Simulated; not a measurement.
# Os-Pt-Os stack of (111) layers: phonons along a line and the smearing

Aim: see how the phonons of Os-Pt-Os stack of (111) layers along the first symmetry line respond to the electronic smearing. The first relaxation steps of the session are not shown, so no cell shown is the starting entry, unless a step says so.

Main program and level: unnamed code; DFT PBE, scalar-relativistic, plane waves, PAW; PAW set soft_1.

## Step 1: The cell after earlier relaxation steps

The cell holds 3 atoms: 2 Os and 1 Pt. Cell: a = 2.682 Å, b = 2.682 Å, c = 32.853 Å, α = 90.0°, β = 90.0°, γ = 120.0°. Vacuum lies along c.

## Step 2: Relaxing tightly for phonons

Phonons are second derivatives about the minimum, so the remaining forces must be small: the thresholds are tightened. Earlier relaxation steps are not shown.

The input, input.yaml:

```yaml
crystal:
  lattice:
    - [2.6818563562, 0.0, 0.0]
    - [-1.3409281781, 2.3225557338, 0.0]
    - [0.0, 0.0, 32.8528545601]
  atoms:
    - { symbol: Os, position: [0.0, 0.0, 0.1674505685] }
    - { symbol: Pt, position: [0.3333333333, 0.6666666667, 0.2363026015] }
    - { symbol: Os, position: [0.6666666667, 0.3333333333, 0.3051546345] }
  periodic: [true, true, false]
kpoints:
  mp_grid: { grid: [12, 12, 1] }
hamiltonian:
  xc: pbe
  pseudopotentials: { kind: paw, paw: { folder: soft_1 } }
scf:
  occupations: { method: methfessel_paxton, width: 0.2 }
output:
  forces: true
  stress: true
  eigenvalues: true
relax:
  adjacent_minimum: "off"
  f_tol: 0.001
  max_steps: 60
  cell: { stress_2d_tol: 0.002 }
```

On the command line:

```
dft run input.yaml --threads 4 --pin off --max-ram 12288MiB --backend cpu --events-out ev --progress --plain --runs-dir out
```

Numbers of over 12 decimals in the logs are rounded to 6 here.

What it wrote:

```text
[the first part of the log is left out]
  E_vxc        = -759.494481  (∫ρ·V_xc dr)
  E_paw        = -27578.347876  (= ΣΔE_a)
  E_vpaw       = -817.284253  (= ΣTr[D̂ρ^β])
  E_aug_tail   = 0.001984  (compensation charges beyond the density's cutoff)
  E_ewald      = 103910.983737
  E_smearing   = -0.003478  (= −TS)
  E_closure    = -0.000000  (closes the sum)
  Σ components = -35293.636374   (vs F -35293.636374, Δ=0.00e0)
--- Forces (eV/Å), atoms counted from 1 ---
  atom   1  Os     0.00000000     0.00000000     0.00003948
  atom   2  Pt     0.00000000     0.00000000     0.00000000
  atom   3  Os    -0.00000000    -0.00000000    -0.00003948
  max |Σ_I F_I| component: 9.25e-18 eV/Å
--- 2D stress c σ (N/m, compression-positive) ---
        0.000640       0.000000       0.000000
        0.000000       0.000640      -0.000000
        0.000000      -0.000000       0.000000
  P = ½ c Tr σ = 0.0006 N/m
--- Band table (eV; the first three rows and the last of 19) ---
  k-point 0: bands = ["-104.8718", "-91.8247", "-91.8246", "-59.1347", "-58.7358", "-58.7358", "-51.2779", "-51.2642", "-50.6973", "-50.6973", "-50.6970", "-50.6970", "-15.8214", "-13.6064", "-13.4459", "-9.8961", "-9.8961", "-9.8748", "-8.9057", "-8.4054", "-8.4054", "-7.6545", "-7.6545", "-6.8360", "-6.8360", "-6.7105", "-5.5084", "-4.6811", "-4.6811", "-4.1997"]
  k-point 1: bands = ["-104.8694", "-91.8198", "-91.8197", "-59.1298", "-58.7716", "-58.7445", "-51.2692", "-51.2567", "-50.7589", "-50.7588", "-50.7118", "-50.7114", "-15.5449", "-13.3146", "-13.1743", "-10.1120", "-9.8137", "-9.6860", "-9.3103", "-8.3407", "-8.2264", "-7.8450", "-7.3988", "-7.0330", "-6.8045", "-6.7494", "-6.1894", "-4.7256", "-4.4151", "-4.2398"]
  k-point 2: bands = ["-104.8628", "-91.8063", "-91.8062", "-59.1165", "-58.8685", "-58.7680", "-51.2456", "-51.2360", "-50.9259", "-50.9251", "-50.7512", "-50.7508", "-14.7892", "-12.6118", "-12.4777", "-10.5514", "-10.0190", "-9.5923", "-9.0879", "-8.3843", "-8.3103", "-8.1023", "-7.4850", "-7.0722", "-6.6575", "-6.5970", "-6.3044", "-4.8705", "-4.3276", "-3.8617"]
  k-point 18: bands = ["-104.8314", "-91.7414", "-91.7414", "-59.1021", "-59.1021", "-59.0525", "-51.3213", "-51.3179", "-51.3179", "-51.3171", "-51.1340", "-51.1340", "-11.4842", "-11.4842", "-11.2652", "-10.7634", "-10.7634", "-8.7535", "-8.0221", "-8.0152", "-8.0152", "-8.0038", "-7.0487", "-7.0487", "-5.5547", "-5.0422", "-5.0422", "0.2920", "0.9846", "0.9846"]
--- Relaxed structure (3 steps of the walk, 2 accepted, 1 SCFs on fresh bases) ---
  F+E_penalty+E_count = -35293.63637450 eV   max|allowed force component| = 3.948e-5 eV/Å   (the final SCF, on the basis selected at the relaxed cell)
  cell:  # Å, volume = 204.6219 Å³
    - [2.681786, 0.0, 0]
    - [-1.340893, 2.322495, 0]
    - [0, 0, 32.8528545601]
  atoms:
    - { symbol: Os, position: [0, 0, 0.167458] }
    - { symbol: Pt, position: [0.333333, 0.666667, 0.236303] }
    - { symbol: Os, position: [0.666667, 0.333333, 0.305147] }
```

Elapsed: 10 s, on 4 threads of Arm Neoverse V1, shared host; peak memory 0.57 GiB.

Little changed from the start: no atom moved by 0.005 Å and no cell edge by 0.1 %.

This step gave:

* metallic on mesh: yes
* gap on the k-mesh: 0 eV

## Step 3: Wavevectors along a line: Fermi–Dirac smearing of 0.1 eV

The smearing blurs the Fermi surface that screens the phonons; a Fermi–Dirac width is an electronic temperature.

The input, input.yaml:

```yaml
crystal:
  lattice:
    - [2.6817863275, 0.0, 0.0]
    - [-1.3408931637, 2.3224950871, 0.0]
    - [0.0, 0.0, 32.8528545601]
  atoms:
    - { symbol: Os, position: [0.0, 0.0, 0.1674578455] }
    - { symbol: Pt, position: [0.3333333333, 0.6666666667, 0.2363026015] }
    - { symbol: Os, position: [0.6666666667, 0.3333333333, 0.3051473575] }
  periodic: [true, true, false]
kpoints:
  mp_grid: { grid: [18, 18, 1] }
hamiltonian:
  xc: pbe
  pseudopotentials: { kind: paw, paw: { folder: soft_1 } }
scf:
  occupations: { method: fermi_dirac, width: 0.1 }
output:
  eigenvalues: true
phonons:
  method: dfpt
  qpoints:
    - [0, 0, 0]
    - [0.166666667, 0.0, 0.0]
    - [0.333333333, 0.0, 0.0]
    - [0.5, 0.0, 0.0]
```

What it wrote:

```text
Warning: crystal.symmetry: narrowed to the stabiliser of the run's FFT grids — unitary ops 12 → 6. A phonons.method: dfpt run fills in the rows of the dynamical matrix that it does not solve by its symmetry operations, which is exact only for operations that map its FFT grids onto themselves: filled in by any other, the frequencies could depend on the order in which like atoms are typed, or, by more than the grids' own error, on where the crystal sits among the grids' points. Excluded: 6 operations. The run can therefore solve more perturbations, solve them on more k-points, or both, and cost more. [rest of the remark cut]
The run solves and reports these wavevectors of phonons.qpoints, in the list's order, at another value: [0.166666667, 0.0, 0.0] as [0.166667, 0.0, 0.0], [0.333333333, 0.0, 0.0] as [0.333333, 0.0, 0.0].
[...]
Crystal: 3 atoms, lattice volume = 204.622 Å³
Basis set: ecut = 420 eV, 4087 PW (Γ), exchange–correlation on 36×36×450 points (8 copies of the dense FFT grid, shifted against one another)
Bands: 30, of which v1, the nominal top of the filled ones, is band 25 counted from 1 (24 counted from 0)
Symmetry: 12 space group operations
k-points: 37 of 324 (irreducible under 6 space group operations, time reversal used)
[...]
SCF iter   1: F=—  HF=-35296.218736 eV  |F-HF|=—  |Δ(HF+E_count)|=         —  Δρ=7.00e-2  dr2=3.01e1  ethr=3.10e-3  ⟨swp⟩=14.2  Hψ=8655  notcnv=0
[...]
SCF iter  12: F=-35293.682129 eV  HF=-35293.682129 eV  |F-HF|=1.38e-10  |Δ(HF+E_count)|=  2.91e-11  Δρ=3.83e-8  dr2=3.02e-12  ethr=1.00e-12  ⟨swp⟩=14.6  Hψ=10698  notcnv=0
SCF 1 converged in 12 iterations: F = -35293.682129 eV  dr2 = 3.02e-12
[...]
NSCF: frozen V_eff on 37 k-points
WARN: eigensolver did not converge (k=33): 1 band(s) unlocked after 2 eigensolves, warm-restarted (20 sweeps on the last) at ethr=2.35e-12 eV (storage-precision floor; scheduled 1.00e-12 eV) (lowest unlocked band 29, counted from 0; max residual 1.98e-5 eV among the unlocked bands, 1.98e-5 eV over every band; other slots of this pass that fall short are told together in one closing line; warning suppressed until the next SCF loop or pass starts)
WARN: eigensolver did not converge in 2 slots of this pass, the one above among them; of largest residual over every band (k=34): 1 band(s) unlocked (lowest unlocked band 29, counted from 0; max residual 8.37e-4 eV among the unlocked bands, 8.37e-4 eV over every band); of lowest unlocked band (k=33): band 29
[...]
DFPT response loops at q = (0, 0, 0) (fractional): preconditioner auto → none (partly filled bands, converged f_vac=0.732); β = 0.50; Broyden in place of MSR1
[...]
SCF converged after 12 iterations
Free energy (F): -35293.682129 eV
[...]
Internal energy: -35293.586920 eV  (E = F + TS)
E sigma→0 (E₀):  -35293.634525 eV
Entropy (-TS):   -0.095210 eV (-31.737 meV/atom)
Fermi energy:    -5.513107 eV
[...]
--- Band table (eV; the first three rows and the last of 37) ---
  k-point 0: bands = [... 21 lower, -7.7361, -7.7361, -6.8998, -6.8998, -6.7319, -5.5312, -4.7349, -4.7349, ... 1 higher]
  k-point 1: bands = [... 21 lower, -7.8265, -7.6220, -6.9632, -6.8683, -6.8187, -5.9133, -4.7542, -4.6053, ... 1 higher]
  k-point 2: bands = [... 21 lower, -8.0359, -7.2846, -7.2268, -6.8238, -6.7269, -6.5389, -4.8160, -4.3197, ... 1 higher]
  k-point 36: bands = [... 21 lower, -8.0675, -7.1028, -7.1028, -5.6088, -5.0853, -5.0853, 0.2464, 0.9296, ... 1 higher]
--- Phonons (Γ-DFPT): 6 representative perturbations + reference (Σ response iterations 30) ---
  ASR residual: 1.182e-3 → 0.000e0 eV/Å²; symmetrization residual: 5.611e-5 eV/Å²
  The last average, over the group as it would stand without the narrowing to the FFT grids, took up to 6.818e-6 eV/Å² of the zone centre's force constants
  ASR residual per site (eV/Å²): 1.18e-3 4.49e-4 1.17e-3
  Γ frequencies (cm⁻¹): 0.00 0.00 0.00 60.61 60.61 100.97 100.97 115.51 174.61
  non-analytic LO–TO correction: not included (Born effective charges unavailable; polar crystals: no LO–TO splitting at Γ)
--- Phonons (arbitrary-q DFPT): 4 explicit q-points ---
  q = [0, 0, 0] (of the zone-centre solve; hermiticity 7.76e-6, symmetrization 2.50e-11, taken by the last average 4.72e-7): -0.00 -0.00 0.00 60.61 60.61 100.97 100.97 115.51 174.61
  q = [0.166667, 0, 0] (6 solved perturbations in 1485 linear systems a pass and spin channel, the states on 324 of 324 k-point pairs; hermiticity 5.40e-6, symmetrization 1.08e-9, taken by the last average 8.46e-7): 44.44 62.92 83.70 98.99 115.95 120.64 125.14 149.79 166.31
[...]
sum rule: each row above includes the acoustic sum rule's correction from the zone centre's row sums; it moved no ω² by more than (1.30 cm⁻¹)²
```

Wall time 15 min (4 threads); peak memory 3.7 GiB; 59 min of CPU time.

Each wavevector solved by linear response. The frequency by |q| along the line; 7 of 9 lines:

```
|q| along the line (Å⁻¹)  mode 1 (cm⁻¹)  mode 2 (cm⁻¹)  mode 3 (cm⁻¹)  mode 4 (cm⁻¹)  mode 5 (cm⁻¹)  mode 6 (cm⁻¹)  mode 7 (cm⁻¹)
                   0.000              0              0              0           60.6           60.6            101            101
                   0.451           44.4           62.9           83.7           99.0            116            121            125
                   0.902           87.5           92.1           93.5            110            126            132            153
                   1.353           79.7           86.3           91.1            116            126            135            145
```

## Step 4: Wavevectors along a line: Fermi–Dirac smearing of 0.25 eV

The smearing blurs the Fermi surface that screens the phonons; a Fermi–Dirac width is an electronic temperature.

input.yaml: that of step 3 with these lines changed.

```diff
@@ -16,3 +16,3 @@
 scf:
-  occupations: { method: fermi_dirac, width: 0.1 }
+  occupations: { method: fermi_dirac, width: 0.25 }
 output:
```

Wider smearing eases the sum over k-points of a metal but moves the result away from its zero-temperature value.

What it wrote:

```text
[...]
band count auto-derived: 33 (N_el = 50.0; filled up to band 25; 30 by the electrons, moments and atoms)
[...]
Crystal: 3 atoms, lattice volume = 204.622 Å³
Basis set: ecut = 420 eV, 4087 PW (Γ), exchange–correlation on 36×36×450 points (8 copies of the dense FFT grid, shifted against one another)
Bands: 33, of which v1, the nominal top of the filled ones, is band 25 counted from 1 (24 counted from 0)
Symmetry: 12 space group operations
k-points: 37 of 324 (irreducible under 6 space group operations, time reversal used)
[...]
SCF iter   1: F=—  HF=-35296.488158 eV  |F-HF|=—  |Δ(HF+E_count)|=         —  Δρ=7.09e-2  dr2=3.13e1  ethr=3.10e-3  ⟨swp⟩=14.3  Hψ=9796  notcnv=0
[...]
SCF iter  12: F=-35293.966104 eV  HF=-35293.966104 eV  |F-HF|=1.02e-10  |Δ(HF+E_count)|=  6.69e-10  Δρ=4.19e-8  dr2=2.23e-12  ethr=1.00e-12  ⟨swp⟩=19.8  Hψ=11050  notcnv=0
SCF 1 converged in 12 iterations: F = -35293.966104 eV  dr2 = 2.23e-12
[...]
SCF converged after 12 iterations
Free energy (F): -35293.966104 eV
[...]
Internal energy: -35293.250940 eV  (E = F + TS)
E sigma→0 (E₀):  -35293.608522 eV
Entropy (-TS):   -0.715164 eV (-238.388 meV/atom)
Fermi energy:    -5.539551 eV
[...]
--- Band table (eV; the first three rows and the last of 37) ---
  k-point 0: bands = [... 21 lower, -7.7171, -7.7171, -6.8929, -6.8929, -6.7133, -5.5202, -4.7034, -4.7034, ... 4 higher]
  k-point 1: bands = [... 21 lower, -7.8078, -7.6030, -6.9537, -6.8599, -6.8012, -5.8973, -4.7229, -4.5758, ... 4 higher]
  k-point 2: bands = [... 21 lower, -8.0178, -7.2653, -7.2081, -6.8120, -6.7145, -6.5194, -4.7853, -4.2919, ... 4 higher]
  k-point 36: bands = [... 21 lower, -8.0463, -7.0922, -7.0922, -5.6049, -5.0604, -5.0604, 0.2461, 0.9365, ... 4 higher]
[...]
ASR residual: 8.507e-4 → 0.000e0 eV/Å²; symmetrization residual: 1.419e-4 eV/Å²
[...]
ASR residual per site (eV/Å²): 8.46e-4 2.27e-4 8.51e-4
  Γ frequencies (cm⁻¹): 0.00 0.00 0.00 58.18 58.18 96.85 96.85 115.11 173.05
[...]
--- Phonons (arbitrary-q DFPT): 4 explicit q-points ---
[...]
```

Elapsed: 16 min, on 4 threads; peak memory 3.9 GiB; 64 min of CPU time.

Each wavevector solved by linear response. Table of frequency by |q| along the line; 7 of 9 lines:

```csv
|q| along the line (Å⁻¹),mode 1 (cm⁻¹),mode 2 (cm⁻¹),mode 3 (cm⁻¹),mode 4 (cm⁻¹),mode 5 (cm⁻¹),mode 6 (cm⁻¹),mode 7 (cm⁻¹)
0.000,0,0,0,58.2,58.2,96.8,96.8
0.451,42.1,61.1,82.3,96.7,111,117,123
0.902,83.0,91.4,93.2,108,128,128,153
1.353,79.4,83.1,89.4,117,120,140,142
```

Against step 3 (now smearing width 0.25 eV), the free energy moves by -94.7 meV an atom.

## Step 5: Wavevectors along a line: Fermi–Dirac smearing of 0.04 eV

Each wavevector is solved by itself, so no interpolation smooths a dip of the branch.

input.yaml: that of step 4 with these lines changed.

```diff
@@ -16,3 +16,3 @@
 scf:
-  occupations: { method: fermi_dirac, width: 0.25 }
+  occupations: { method: fermi_dirac, width: 0.04 }
 output:
```

Narrower smearing comes nearer the zero-temperature value but asks more of the mesh.

What it wrote:

```text
[...]
Crystal: 3 atoms, lattice volume = 204.622 Å³
Basis set: ecut = 420 eV, 4087 PW (Γ), exchange–correlation on 36×36×450 points (8 copies of the dense FFT grid, shifted against one another)
Bands: 30, of which v1, the nominal top of the filled ones, is band 25 counted from 1 (24 counted from 0)
Symmetry: 12 space group operations
k-points: 37 of 324 (irreducible under 6 space group operations, time reversal used)
[...]
SCF iter   1: F=—  HF=-35296.182906 eV  |F-HF|=—  |Δ(HF+E_count)|=         —  Δρ=6.95e-2  dr2=2.95e1  ethr=3.10e-3  ⟨swp⟩=15.5  Hψ=8994  notcnv=0
[...]
SCF iter  14: F=-35293.643400 eV  HF=-35293.643400 eV  |F-HF|=8.73e-11  |Δ(HF+E_count)|=  2.18e-11  Δρ=3.33e-8  dr2=2.55e-12  ethr=1.00e-12  ⟨swp⟩=13.8  Hψ=8729  notcnv=0
SCF 1 converged in 14 iterations: F = -35293.643400 eV  dr2 = 2.55e-12
[...]
SCF converged after 14 iterations
Free energy (F): -35293.643400 eV
[...]
Internal energy: -35293.628474 eV  (E = F + TS)
E sigma→0 (E₀):  -35293.635937 eV
Entropy (-TS):   -0.014927 eV (-4.976 meV/atom)
Fermi energy:    -5.501095 eV
[...]
--- Band table (eV; the first three rows and the last of 37) ---
  k-point 0: bands = [... 21 lower, -7.7470, -7.7470, -6.8924, -6.8924, -6.7332, -5.5294, -4.7408, -4.7408, ... 1 higher]
  k-point 1: bands = [... 21 lower, -7.8373, -7.6329, -6.9575, -6.8630, -6.8184, -5.9136, -4.7600, -4.6101, ... 1 higher]
  k-point 2: bands = [... 21 lower, -8.0457, -7.2956, -7.2273, -6.8172, -6.7270, -6.5407, -4.8215, -4.3223, ... 1 higher]
  k-point 36: bands = [... 21 lower, -8.0762, -7.0963, -7.0963, -5.5931, -5.0839, -5.0839, 0.2609, 0.9336, ... 1 higher]
[...]
ASR residual: 3.889e-4 → 0.000e0 eV/Å²; symmetrization residual: 7.040e-5 eV/Å²
[...]
ASR residual per site (eV/Å²): 3.74e-4 2.88e-4 3.89e-4
  Γ frequencies (cm⁻¹): 0.00 0.00 0.00 61.42 61.42 101.75 101.75 115.75 174.76
[...]
--- Phonons (arbitrary-q DFPT): 4 explicit q-points ---
[...]
```

Wall time 15 min (4 threads); peak memory 3.6 GiB; 59 min of CPU time.

(Continued in part 2 of 2.)

[Logs are printed without paths, hosts, clocks, repeated set-up lines and the standing remarks that a program may print on its own settings, such as how far it seeks lower states.]

[Hosts, paths, dates, database ids (printed as entryN), source tags and the programs' standing remarks are cut or masked in the printed files.]
